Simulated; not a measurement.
Computed with DFT PBE, scalar-relativistic, plane waves, PAW. Cutoff 420 eV, Γ-centred meshes of about 0.25 Å⁻¹ or finer for metals and 0.3 Å⁻¹ for insulators (2π included), Gaussian smearing. No spin polarisation.

Relaxed structures of Li2AlO, with energies over the first row. Coordination counts Al or Li atoms around O (for each partner element, those within 1.25 times its shortest distance or 1.15 times the sum of covalent radii, where it is the nearest in units of that sum or under 1.3; a plus sign parts groups by distance over the sum of covalent radii).

```tsv
#	form	sites	V (Å³/atom)	coordination	ΔE (meV/atom)
1	R3m	Li 3a, 3a; Al 3a; O 3a	13.6	O 5	0
2	P-3m1	Li 2d, 2c; Al 2d; O 2d	12.4	O 7	11
3	Immm	Li 4j; Al 2d; O 2a	12.8	O 6	11
4	P3m1	Li 1c, 1a; Al 1a; O 1c	13.0	O 6	49
5	P4_2/mmc	Li 4i; Al 2d; O 2b	14.5	O 2+4	138
```

A further structure, relaxed alike:

```yaml
crystal:
  lattice:
    - [3.00961, 0.00000, 0.00000]
    - [-1.50480, 2.60640, 0.00000]
    - [0.00000, 0.00000, 6.40458]
  atoms:
    - { symbol: Li, position: [0.66667, 0.33333, 0.61302] }
    - { symbol: Li, position: [0.33333, 0.66667, 0.38698] }
    - { symbol: Al, position: [0.00000, 0.00000, 0.00000] }
    - { symbol: O, position: [0.00000, 0.00000, 0.50000] }
```

Question: Place it among the others.

Answer: It falls between rows 4 and 5, 111 meV/atom above row 1, with space group P-3m1 (No. 164) and 12.6 Å³/atom. Counting Al or Li atoms around O, this cell has O 6 and row 1 has O 5. Li has 3 O at 1.88 Å, 3 Li at 2.26 Å, 6 Li at 3.01 Å and 3 Al at 3.03 Å; around Al lie 6 Al at 3.01 Å, 6 Li at 3.03 Å and 2 O at 3.20 Å; O has 6 Li at 1.88 Å, 6 O at 3.01 Å and 2 Al at 3.20 Å.

The k mesh leaves some 4 meV/atom of noise in the energy of each metallic cell. In R3m, Immm, P3m1, P-3m1 at 12.6 Å³/atom an odd number of electrons in the primitive cell allows no gap without spin; a larger cell or a magnetic state could open one. Trial moments fell under 0.15 μB along the way in R3m, P-3m1, Immm, P3m1 and P4_2/mmc; another start might hold them. Row 1 has imaginary phonons (to 62i cm⁻¹ on its k mesh, which matters in a metal), so it may be a saddle point. With atoms moved at random, row 2 and row 3 came back. Row 4, row 5 and the further cell had no clear such test and can be saddle points.

Wall-clock times, where recorded: PBE single point (10 runs, 4 to 8 atoms), 3.4 to 11 s each on one thread; PBE cell relaxation (6 runs, 4 to 8 atoms), 21 to 76 s each on one thread; PBE phonon run, 18 min on 3 threads. They ran on Intel Xeon Platinum 8488C (Sapphire Rapids). Launch command of the longest: `dft run input.yaml --threads 3 --pin off --max-ram 7680MiB --backend cpu --events-out ev --progress --plain --runs-dir out`. The times give a sense of scale, and aren't a controlled comparison. The hosts were shared, so the times are rough. The program was a development build.
